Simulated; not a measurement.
## wurtzite-structured BiP

Level of theory: DFT, PBE, scalar-relativistic, no spin polarisation; plane waves to 420 eV with PAW datasets, 8×8×6 k-mesh, Gaussian smearing of 0.05 eV. The datasets are the program's generated set soft_2.

```yaml
crystal:
  lattice:
    - [4.90481, 0.00000, 0.00000]
    - [-2.45241, 4.24769, 0.00000]
    - [0.00000, 0.00000, 6.17371]
  atoms:
    - { symbol: Bi, position: [0.66667, 0.33333, 0.03177] }
    - { symbol: Bi, position: [0.33333, 0.66667, 0.53177] }
    - { symbol: P, position: [0.66667, 0.33333, 0.59343] }
    - { symbol: P, position: [0.33333, 0.66667, 0.09343] }
```

The cell came from substitution into a structure type; no database entry of this phase was matched, which doesn't show that none exists.

The geometry was relaxed with PBE and stays fixed; the gap of the first row includes a band path, the others are on their meshes. A negative pressure means that the level wants a smaller cell.

| level | k-mesh | gap (eV) | P (GPa) | rough cost (core-min) |
| --- | --- | --- | --- | --- |
| PBE | 8×8×6 | 0.16 | 0.0 | – |
| LDA | 8×8×6 | 0.12 | -3.1 | 0.2 |
| HSE06 | 6×6×4 | 0.63 | -1.4 | 2.5 |
| PBEsol | 8×8×6 | 0.14 | -2.0 | 0.19 |
| r²SCAN | 8×8×6, 500 eV | 0.21 | -0.9 | 0.5 |

Problem. What do the gap and the pressure become under PBE with spin–orbit coupling (8×8×6)?

Solution. Gap zero (metallic), pressure 0.4 GPa; cost about 80 core-seconds.

**Why the levels differ.**

To first order a pressure P at this geometry moves the equilibrium volume by ΔV/V ≈ P/B0, with B0 = 36 GPa from PBE's equation of state: PBE with spin–orbit coupling 0.38/35.5 = +1.1 %, about 32.5 Å³/atom; r²SCAN −0.85/35.5 = −2.4 %, about 31.4 Å³/atom; PBEsol −2.03/35.5 = −5.7 %, about 30.3 Å³/atom; LDA −3.08/35.5 = −8.7 %, about 29.4 Å³/atom; HSE06 −1.44/35.5 = −4.1 %, about 30.9 Å³/atom (from 32.16). These are estimates, not relaxations, and those over 6 % overshoot where the cell shrinks, since it stiffens.

The pressures rise from LDA over PBEsol to PBE. The gradient terms favour an uneven density and so weaken the binding; PBEsol's are smaller than PBE's, and LDA has none.

HSE06 widens the gap from 0.19 to 0.63 eV (meshes differ): its quarter of short-range exact exchange removes part of the self-interaction that holds occupied states too high in PBE.

Gaps under 0.15 eV aren't resolved from a metal at this smearing.

The hybrid's mesh is coarser. The hybrid's pressure is less tightly converged. Pressures are a third of the stress tensor's trace; costs are rough, on shared cores (Arm Neoverse V2).
